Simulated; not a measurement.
An input (plane waves, PAW) for ZrAs (zincblende structure) that has something wrong with it:

```yaml
crystal:
  lattice:
    - [0.0, 3.0186837406, 3.0186837406]
    - [3.0186837406, 0.0, 3.0186837406]
    - [3.0186837406, 3.0186837406, 0.0]
  atoms:
    - { symbol: Zr, position: [0.0, 0.0, 0.0], spin: 2.0 }
    - { symbol: As, position: [0.25, 0.25, 0.25] }
basis:
  ecutwfc: 500
  ecutrho_ratio: 4
kpoints:
  mp_grid: { grid: [10, 10, 10] }
hamiltonian:
  xc: r2scan
scf:
  occupations: { method: gaussian, width: 0.05 }
  max_iter: 60
output:
  forces: true
  stress: true
```

Launched as:
```sh
dft run input.yaml --threads 2 --pin off --max-ram 2662MiB --backend cpu --events-out ev --progress --plain --runs-dir out
```

Q: What is wrong with it?

A: A moment without spin polarisation. Against the sound input: crystal.atoms[0].spin: 2.0 (the cap on iterations is only a precaution).

What the program printed:

```
Error: inconsistent input (magnetization.spin_polarized): false but per-atom `spin:`, `per_species`, `initial_magnetization`, `magnetic_field`, or `spin_locking` is set
```

The input was refused before any iteration. Cost: 0.03 s on 2 threads of Arm Neoverse V2, on a shared host, peak memory 0.028 GiB. The run before the change (r²SCAN, 500 eV, 10×10×10 mesh) gave:

| run | P (GPa) | gap on the mesh (eV) | cell moment (μB) | largest force component (eV/Å) |
| --- | --- | --- | --- | --- |
| sound | 0.0 | metal | – | 0.000 |

The start was a prototype's sites filled with these elements. The Crystallography Open Database lists the compound in space group P63/mmc, so this is a trial structure.

Of that run: The cell is a metal with an odd number of electrons, and spin polarisation wasn't tried.
